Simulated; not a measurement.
The calculation used DFT PBE, scalar-relativistic, plane waves, PAW. All cells share a 420 eV cutoff and Γ-centred k meshes spaced at most about 0.3 Å⁻¹ (about 0.25 or finer for metals, 2π included). No spin polarisation.

Temperature and zero-point effects are left out.

Compare these two cells of Ge2BiO2, each relaxed at this level.

A.

Space group P4mm (No. 99). a = 4.089 Å, b = 4.089 Å, c = 5.628 Å, α = 90.00°, β = 90.00°, γ = 90.00°
```
atom  site  symmetry       x       y       z
  Ge    2c      2mm.  0.5000  0.0000  0.1054
  Bi    1b       4mm  0.5000  0.5000  0.6169
   O    2c      2mm.  0.5000  0.0000  0.4406
```

B.

Space group I4/mmm (No. 139). a = 3.511 Å, b = 3.511 Å, c = 15.440 Å, α = 90.00°, β = 90.00°, γ = 90.00°
```tsv
atom	site	symmetry	x	y	z
Ge	4e	4mm	0.5000	0.5000	0.1792
Bi	2a	4/mmm	0.0000	0.0000	0.0000
O	4d	-4m2	0.0000	0.5000	0.2500
```

Question: Which is lower in energy, and by how much?

Answer: B is lower, by 49 meV/atom. A has space group P4mm (No. 99), 18.8 Å³/atom and no gap on its mesh; B has space group I4/mmm (No. 139), 19.0 Å³/atom and no gap. The shortest distance is 1.89 Å (Ge–O) in A and 2.07 Å (Ge–O) in B. In A, Ge has 1 O at 1.89 Å; Bi is surrounded by 4 O at 2.27 Å; O has 1 Ge at 1.89 Å and 2 Bi at 2.27 Å. In B, Ge has 4 O at 2.07 Å, 4 Ge at 3.31 Å, 4 Ge at 3.51 Å and 4 Bi at 3.72 Å; around Bi lie 4 Bi at 3.51 Å and 8 Ge at 3.72 Å; around O lie 4 Ge at 2.07 Å and 4 O at 2.48 Å. Both come from invented guesses.

Weakly bound directions are ill-defined at this level, which has no dispersion term (P4mm), and this can change margins and order among such cells. These runs have no spin–orbit coupling, which can matter for Bi. In P4mm, I4/mmm an odd number of electrons in the primitive cell allows no gap without spin; a larger cell or a magnetic state could open one. Cells relaxed within their symmetry can be saddle points.
